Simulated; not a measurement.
An input:

```yaml
crystal:
  lattice:
    - [2.7485424392, 0.0, 0.0]
    - [-1.3742712196, 2.3803075757, 0.0]
    - [0.0, 0.0, 4.5975223575]
  atoms:
    - { symbol: Pd, position: [0.3333333333, 0.6666666667, 0.25], spin: 0.406 }
    - { symbol: Pd, position: [0.6666666667, 0.3333333333, 0.75], spin: 0.406 }
hamiltonian:
  xc: r2scan
  pseudopotentials:
    kind: paw
    paw:
      Pd: "pseudopotentials/Pd.paw"
basis:
  ecutwfc: 500
  fft_grid_basis: typed
kpoints:
  mp_grid: { grid: [22, 22, 11], shift: [0, 0, 0] }
magnetization:
  spin_polarized: true
scf:
  occupations: { method: fermi_dirac, width: 0.05 }
output:
  write_density: true
  write_potential: true
  elf: true
  volumetric_format: npy
```

and its output:

```
Engine: dft, x86_64-unknown-linux-gnu
Pseudopotentials: kind: paw
Pseudopotential: Pd, paw, valence charge 18, recommended cutoff 500 eV (meta_gga) 
Functional definition: r2SCAN
  parameter k0 = 0.174
  parameter k1 = 0.065
  parameter a1 = 4.9479
  exchange = r2scan_x(k0 = k0, k1 = k1, a1 = a1)
  correlation = r2scan_c
Crystal: 2 atoms, lattice volume = 30.079 Å³
Basis set: ecut = 500 eV, 749 PW (Γ), exchange–correlation on 96×96×144 points (64 copies of the dense FFT grid, shifted against one another)
Bands: 23, of which v1, the nominal top of the filled ones, is band 18 counted from 1 (17 counted from 0)
Symmetry: 24 space group operations
Space group: P63/mmc (ITA 194), of the structure as read, at distance tolerance 3.1e-5 Å
Magnetic group: BNS 194.263 (UNI 1493), of the structure as read, at distance tolerance 3.1e-5 Å
k-points: 312 of 5324
Non-local potential: Pd, projectors of the file, l = 0: 2, l = 1: 2, l = 2: 2, l = 3: 1
PAW form: soft (Blöchl's): semilocal exchange-correlation on the pseudo side does not see the compensation charge
PAW frozen core: Pd, regenerated for the run's functional (the file was generated under x = pbe(κ = 0.804, μ = 0.2195149727645171), c = pbe(β = 0.06672455060314922))
PAW one-centre angular grid: Pd, 590 points (default); XC on 160 Gauss nodes
Initial density: superposition of atomic densities (chi_scale 0.1, normalization cell)
Starting moments: Σ|m| = 0.812 μB on 2 of 2 sites
Initial wavefunctions: pseudopotential atomic-orbital guess
Functional: x = r2scan, c = r2scan; τ floored in thin density (d = 2e-4 eV/Å³)
SCF iter   1: F=—  HF=-13972.600729 eV  |F-HF|=—  |Δ(HF+E_count)|=         —  Δρ=6.45e-2 (↑6.36e-2 ↓6.45e-2)  dr2=5.01e0  dr2_τ=2.39e-2  dr2_m=4.88e-3  M=0.773 μB ∫|m|=0.791 μB  β_m=1.00  ethr=3.10e-3  ⟨swp⟩=5.2  Hψ=58264  notcnv=0
spin=Collinear: Kerker preconditioning applied to the charge; magnetization (m = ρ↑ − ρ↓) channel mixes plain (no charge-response kernel on spin).
SCF iter   2: F=—  HF=-13971.694851 eV  |F-HF|=—  |Δ(HF+E_count)|=   9.06e-1  Δρ=3.99e-2 (↑3.39e-2 ↓3.99e-2)  dr2=1.69e0  dr2_τ=1.98e-2  dr2_m=3.18e-3  M=0.822 μB ∫|m|=0.875 μB  β_m=1.00  ethr=3.10e-3  ⟨swp⟩=2.7  Hψ=29014  notcnv=0  defer=229  κ⁻¹=1.0e0(r=1)
spin-set hold released at iteration 2 (site moments show no strong build): the magnetisation degrees of freedom join the quasi-Newton model from the next iteration; the mixer history was kept
SCF iter   3: F=—  HF=-13971.366815 eV  |F-HF|=—  |Δ(HF+E_count)|=   3.28e-1  Δρ=1.21e-2 (↑1.17e-2 ↓1.21e-2)  dr2=8.19e-2  dr2_τ=8.92e-3  dr2_m=5.14e-4  M=0.818 μB ∫|m|=0.892 μB  β_m=1.20  ethr=3.10e-3  ⟨swp⟩=2.1  Hψ=23247  notcnv=0  defer=229  κ⁻¹=1.5e-2(r=2)
SCF iter   4: F=—  HF=-13971.419467 eV  |F-HF|=—  |Δ(HF+E_count)|=   5.27e-2  Δρ=7.82e-3 (↑7.82e-3 ↓7.49e-3)  dr2=2.79e-2  dr2_τ=8.87e-4  dr2_m=1.04e-3  M=0.814 μB ∫|m|=0.892 μB  β_m=1.20  ethr=2.27e-4  ⟨swp⟩=2.0  Hψ=21619  notcnv=0  defer=274  κ⁻¹=2.7e-3(r=3)
SCF iter   5: F=—  HF=-13971.439811 eV  |F-HF|=—  |Δ(HF+E_count)|=   2.03e-2  Δρ=2.80e-3 (↑2.53e-3 ↓2.80e-3)  dr2=3.68e-3  dr2_τ=1.21e-4  dr2_m=4.64e-5  M=0.833 μB ∫|m|=0.914 μB  β_m=1.20  ethr=7.75e-5  ⟨swp⟩=3.0  Hψ=26663  notcnv=0  defer=274  κ⁻¹=1.7e-3(r=4)
SCF iter   6: F=—  HF=-13971.444940 eV  |F-HF|=—  |Δ(HF+E_count)|=   5.13e-3  Δρ=1.14e-3 (↑1.11e-3 ↓1.14e-3)  dr2=5.00e-4  dr2_τ=3.11e-5  dr2_m=2.07e-5  M=0.838 μB ∫|m|=0.921 μB  β_m=1.20  ethr=1.02e-5  ⟨swp⟩=3.0  Hψ=28100  notcnv=0  defer=274  κ⁻¹=2.8e-5(r=5)
SCF iter   7: F=—  HF=-13971.446387 eV  |F-HF|=—  |Δ(HF+E_count)|=   1.45e-3  Δρ=5.67e-4 (↑5.62e-4 ↓5.67e-4)  dr2=1.38e-4  dr2_τ=5.72e-6  dr2_m=1.82e-5  M=0.838 μB ∫|m|=0.921 μB  β_m=1.20  ethr=1.39e-6  ⟨swp⟩=2.1  Hψ=24200  notcnv=0  defer=274  κ⁻¹=1.1e-5(r=6)
SCF iter   8: F=—  HF=-13971.446780 eV  |F-HF|=—  |Δ(HF+E_count)|=   3.93e-4  Δρ=2.70e-4 (↑2.70e-4 ↓2.11e-4)  dr2=2.77e-5  dr2_τ=1.00e-6  dr2_m=1.48e-6  M=0.841 μB ∫|m|=0.925 μB  β_m=1.20  ethr=3.84e-7  ⟨swp⟩=2.5  Hψ=23682  notcnv=0  defer=274  κ⁻¹=5.7e-6(r=7)
SCF iter   9: F=—  HF=-13971.446861 eV  |F-HF|=—  |Δ(HF+E_count)|=   8.16e-5  Δρ=1.54e-4 (↑1.54e-4 ↓1.42e-4)  dr2=9.24e-6  dr2_τ=5.41e-7  dr2_m=5.53e-7  M=0.842 μB ∫|m|=0.926 μB  β_m=1.20  ethr=7.69e-8  ⟨swp⟩=2.5  Hψ=24527  notcnv=0  defer=274  κ⁻¹=8.4e-7(r=8)
SCF iter  10: F=—  HF=-13971.446886 eV  |F-HF|=—  |Δ(HF+E_count)|=   2.43e-5  Δρ=7.70e-5 (↑7.70e-5 ↓7.52e-5)  dr2=2.73e-6  dr2_τ=1.56e-7  dr2_m=5.64e-8  M=0.841 μB ∫|m|=0.926 μB  β_m=1.20  ethr=2.57e-8  ⟨swp⟩=2.0  Hψ=24945  notcnv=0  defer=274  κ⁻¹=5.3e-7(r=8)
SCF iter  11: F=—  HF=-13971.446895 eV  |F-HF|=—  |Δ(HF+E_count)|=   9.39e-6  Δρ=3.93e-5 (↑3.93e-5 ↓2.81e-5)  dr2=5.71e-7  dr2_τ=1.65e-8  dr2_m=3.59e-8  M=0.841 μB ∫|m|=0.925 μB  β_m=1.20  ethr=7.58e-9  ⟨swp⟩=2.0  Hψ=24208  notcnv=0  defer=274  κ⁻¹=8.6e-6(r=8)
SCF iter  12: F=—  HF=-13971.446897 eV  |F-HF|=—  |Δ(HF+E_count)|=   2.23e-6  Δρ=1.94e-5 (↑1.94e-5 ↓1.85e-5)  dr2=1.64e-7  dr2_τ=6.38e-9  dr2_m=2.67e-9  M=0.841 μB ∫|m|=0.925 μB  β_m=1.20  ethr=1.59e-9  ⟨swp⟩=2.0  Hψ=24801  notcnv=0  defer=274  κ⁻¹=2.8e-6(r=8)
SCF iter  13: F=—  HF=-13971.446897 eV  |F-HF|=—  |Δ(HF+E_count)|=   2.06e-7  Δρ=1.06e-5 (↑1.04e-5 ↓1.06e-5)  dr2=5.47e-8  dr2_τ=2.38e-9  dr2_m=2.16e-9  M=0.841 μB ∫|m|=0.925 μB  β_m=1.20  ethr=2.78e-10  ⟨swp⟩=4.7  Hψ=39093  notcnv=0  κ⁻¹=6.1e-6(r=8)
SCF iter  14: F=-13971.446898 eV  HF=-13971.446898 eV  |F-HF|=5.35e-8  |Δ(HF+E_count)|=   5.49e-8  Δρ=4.19e-6 (↑4.16e-6 ↓4.19e-6)  dr2=7.68e-9  dr2_τ=2.69e-10  dr2_m=2.94e-11  M=0.841 μB ∫|m|=0.925 μB  ethr=1.52e-10  ⟨swp⟩=2.7  Hψ=36368  notcnv=0
SCF 1 converged in 14 iterations: F = -13971.446898 eV  dr2 = 7.68e-9
this state was not tested for a lower state beside it, because the mixer in use, unlike msr1, does not test its closes by its own steps (another_mixer; see scf.mixing.algorithm and scf.lower_state_search)
SCF converged after 14 iterations
Magnetization: 0.8408 μB (18.4204 up, 17.5796 down)
Absolute magnetization: 0.9248 μB (∫|ρ↑−ρ↓|, with the PAW one-centre terms)
Spin contamination: 0.0051 ħ² per cell (⟨S²⟩ above its minimum at these occupations)
Per-site moments (μB) at R_I (Å): [(0.4396421516888404, 1.1337737561636063), (0.4396421516888404, 1.1337737561636063)]
Free energy (F): -13971.446898 eV
Harris-Foulkes:  -13971.446898 eV  (|F-HF|=5.35e-8)
Internal energy: -13971.423595 eV  (E = F + TS)
E sigma→0 (E₀):  -13971.435246 eV
Entropy (-TS):   -0.023303 eV (-11.651 meV/atom)
Fermi energy:    19.162054 eV
--- Per-component energies (eV) ---
  E_band       = -324.119286
  E_kinetic    = 1030.416923
  E_local      = -3562.594506  (includes V_loc(G=0)·N_el)
  E_nonlocal   = 435.710613
  E_hartree    = 1449.249584
  E_xc         = -320.363085
  E_vxc        = -464.551186  (∫ρ·V_xc dr)
  E_paw        = -7544.380588  (= ΣΔE_a)
  E_vpaw       = -695.737774  (= ΣTr[D̂ρ^β])
  E_aug_tail   = 0.000218  (compensation charges beyond the density's cutoff)
  E_vtau       = 34.133174  (kinetic-family band-sum trace: ∫τ·v_τ [+ j·A + Jᵃ·Aᵃ] dr)
  E_ewald      = -5458.558580
  E_core_change = -0.904173  (= ΣΔE_core)
  E_smearing   = -0.023303  (= −TS)
  E_closure    = 0.000000  (closes the sum)
  Σ components = -13971.446898   (vs F -13971.446898, Δ=0.00e0)
--- Band table (eV; the first three rows and the last of 624) ---
  k-point 0 ↑: bands = ["-67.5103", "-67.4633", "-32.5288", "-32.2668", "-32.2668", "-32.2170", "-32.2170", "-32.1564", "12.1223", "13.6693", "15.8715", "16.1298", "16.1298", "16.4670", "16.4670", "17.2338", "17.2338", "18.6304", "18.6304", "20.2942", "26.1404", "36.9194", "38.3706"]
  k-point 1 ↑: bands = ["-67.5094", "-67.4643", "-32.5214", "-32.2658", "-32.2658", "-32.2180", "-32.2180", "-32.1641", "12.1960", "13.6858", "15.8533", "16.1129", "16.1129", "16.4451", "16.4451", "17.2879", "17.2879", "18.6205", "18.6205", "19.9190", "26.6224", "36.7469", "38.5117"]
  k-point 2 ↑: bands = ["-67.5066", "-67.4670", "-32.4997", "-32.2628", "-32.2628", "-32.2210", "-32.2210", "-32.1864", "12.4110", "13.7303", "15.8066", "16.0766", "16.0766", "16.3849", "16.3849", "17.4320", "17.4320", "18.5865", "18.5865", "19.0535", "27.8085", "36.4028", "38.6418"]
  k-point 311 ↓: bands = ["-66.9642", "-66.9638", "-32.0259", "-32.0255", "-31.9664", "-31.9523", "-31.7784", "-31.7759", "15.1343", "15.1495", "15.5740", "15.7238", "16.4691", "16.5109", "17.4184", "17.5480", "19.1571", "19.2028", "26.1440", "26.4173", "28.2615", "28.7351", "29.2718"]
```

Launched by

```sh
dft run input.yaml --threads 1 --pin off --max-ram 3584MiB --backend cpu --events-out ev --progress --plain --runs-dir out
```

On 1 thread of Intel(R) Xeon(R) Platinum 8259CL CPU @ 2.50GHz (Skylake/Cascade Lake) (shared host) this took about 97 s of wall time and 95 s of CPU time.
